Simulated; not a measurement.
Theory: DFT PBE, scalar-relativistic, plane waves, PAW. Settings: cutoff 420 eV, Γ-centred meshes spaced at most about 0.3 Å⁻¹ (2π included), Gaussian smearing. No spin polarisation in the final relaxations.

All energies are static (0 K, no zero-point motion).

Compare these two cells of SnGe₃O₈, each relaxed at this level.

A.

```yaml
crystal:
  lattice:
    - [3.53082, 2.03852, 2.67462]
    - [-3.53082, 2.03852, 2.67462]
    - [0.00000, -4.07704, 2.67462]
  atoms:
    - { symbol: Sn, position: [0.50000, 0.50000, 0.50000] }
    - { symbol: Ge, position: [0.00000, 0.00000, 0.50000] }
    - { symbol: Ge, position: [0.00000, 0.50000, 0.00000] }
    - { symbol: Ge, position: [0.50000, 0.00000, 0.00000] }
    - { symbol: O, position: [0.32591, 0.65519, 0.86724] }
    - { symbol: O, position: [0.65519, 0.86724, 0.32591] }
    - { symbol: O, position: [0.17853, 0.17853, 0.17853] }
    - { symbol: O, position: [0.86724, 0.32591, 0.65519] }
    - { symbol: O, position: [0.67409, 0.34481, 0.13276] }
    - { symbol: O, position: [0.34481, 0.13276, 0.67409] }
    - { symbol: O, position: [0.82147, 0.82147, 0.82147] }
    - { symbol: O, position: [0.13276, 0.67409, 0.34481] }
```

B.

```yaml
crystal:
  lattice:
    - [3.20962, -3.25584, 0.00000]
    - [3.20962, 3.25584, 0.00000]
    - [0.00000, 0.00000, 5.99255]
  atoms:
    - { symbol: Sn, position: [0.00000, 0.00000, 0.00000] }
    - { symbol: Ge, position: [0.50000, 0.50000, 0.25670] }
    - { symbol: Ge, position: [0.50000, 0.50000, 0.74330] }
    - { symbol: Ge, position: [0.00000, 0.00000, 0.50000] }
    - { symbol: O, position: [0.19909, 0.19909, 0.26598] }
    - { symbol: O, position: [0.19909, 0.19909, 0.73402] }
    - { symbol: O, position: [0.80091, 0.80091, 0.26598] }
    - { symbol: O, position: [0.80091, 0.80091, 0.73402] }
    - { symbol: O, position: [0.68131, 0.31869, 0.00000] }
    - { symbol: O, position: [0.69336, 0.30664, 0.50000] }
    - { symbol: O, position: [0.31869, 0.68131, 0.00000] }
    - { symbol: O, position: [0.30664, 0.69336, 0.50000] }
```

Question: Which is lower in energy, and by how much?

Answer: B is lower, by 147 meV/atom. A has Sn and Ge ordered on pyrite sites, space group R-3 (No. 148), 9.6 Å³/atom and a gap of 0.87 eV on its mesh; B has Sn and Ge ordered on rutile sites, space group Cmmm (No. 65), 10.4 Å³/atom and a gap of 0.88 eV. Counting O atoms around Ge and Sn (those within 1.25 times the shortest such distance or 1.15 times the sum of covalent radii, 1.27 where that leaves under three; a plus sign parts nearer from farther groups), A has Sn 6+2, Ge 6 and B has Sn 6, Ge 6. The lower one is the more open, so pressure narrows the difference. In A, Sn has 6 O at 2.14 Å and 2 O at 2.58 Å; around Ge lie 4 O at 1.88–1.92 Å and 2 O at 2.04 Å; around O on a site of symmetry 1 lie 2 Ge at 1.88–1.92 Å and 1 Sn at 2.14 Å; 1 more site not described. In B, Sn has 6 O at 2.04–2.08 Å; around Ge on a site of symmetry mm2 lie 6 O at 1.93–1.94 Å; O on a site of symmetry m is surrounded by 2 Ge at 1.90–1.93 Å and 1 Sn at 2.04 Å; 3 more sites not described. Both come from invented guesses.

Kohn–Sham gaps at this level usually fall short of measured ones. With atoms moved at random, Cmmm came back. Other cells relaxed within their symmetry can be saddle points.

Timing: of two of the runs behind this (PBE cell relaxation; inputs of 12 atoms), the shorter needed 4.7 min of wall time and the longer 4.8 min, on one thread of Intel Xeon at 2.5 GHz (Skylake/Cascade Lake). Launch command: `dft run input.yaml --threads 1 --pin off --max-ram 2560MiB --backend cpu --events-out ev --progress --plain --runs-dir out`. The hosts were shared, so the times are rough. The program was a development build.
